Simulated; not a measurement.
**BeH2: stable or not**

It was reached by relaxing an invented guess, and it needn't be the stable form of this composition.

Level of theory: DFT PBE, scalar-relativistic, plane waves, PAW. Settings of the last relaxation (12-atom cell): 420 eV, 6×6×4 k points, Gaussian smearing of 0.02 eV, no spin polarisation.

```
CELL_PARAMETERS angstrom
3.49436 -2.10451 0.00000
3.49436 2.10451 0.00000
-2.27596 0.00000 6.73079
ATOMIC_POSITIONS crystal
Be 0.70735 0.29136 0.75039
Be 0.29136 0.70735 0.25039
Be 0.34407 0.90388 0.62528
Be 0.90388 0.34407 0.12528
H 0.61498 0.00821 0.77354
H 0.00821 0.61498 0.27354
H 0.85996 0.44459 0.93989
H 0.44459 0.85996 0.43989
H 0.96195 0.17896 0.61715
H 0.57389 0.36056 0.16875
H 0.36056 0.57389 0.66875
H 0.17896 0.96195 0.11715
```

The zero of energy is the elements' standard structures at the same level (H₂ as a molecule); no fitted shifts are applied.

Q: These tests were run: energy against the elements; phonons on a 2×2×1 q mesh. What do they show?

A:

| test | result |
| --- | --- |
| energy against the elements | −0.049 eV/atom |
| phonons on a 2×2×1 q mesh | no imaginary mode on the mesh |

It fails none of these tests. Other phases of the system weren't compared here, so this isn't yet thermodynamic stability.

With hydrogen, zero-point motion can shift formation energies by some tens of meV/atom. The run for the phonons used a 6×6×4 k mesh.

Wall time of the runs, where recorded: PBE single point (12 atoms), 6.9 s; PBE cell relaxation (12 atoms), 33 s; PBE phonon run, 13 min. They ran on one thread of Arm Neoverse V1. Launch command: `dft run input.yaml --threads 1 --pin off --max-ram 2560MiB --backend cpu --events-out ev --progress --plain --runs-dir out`. Each time covers all that its run computed. The hosts were shared with other jobs. The program was a development build.
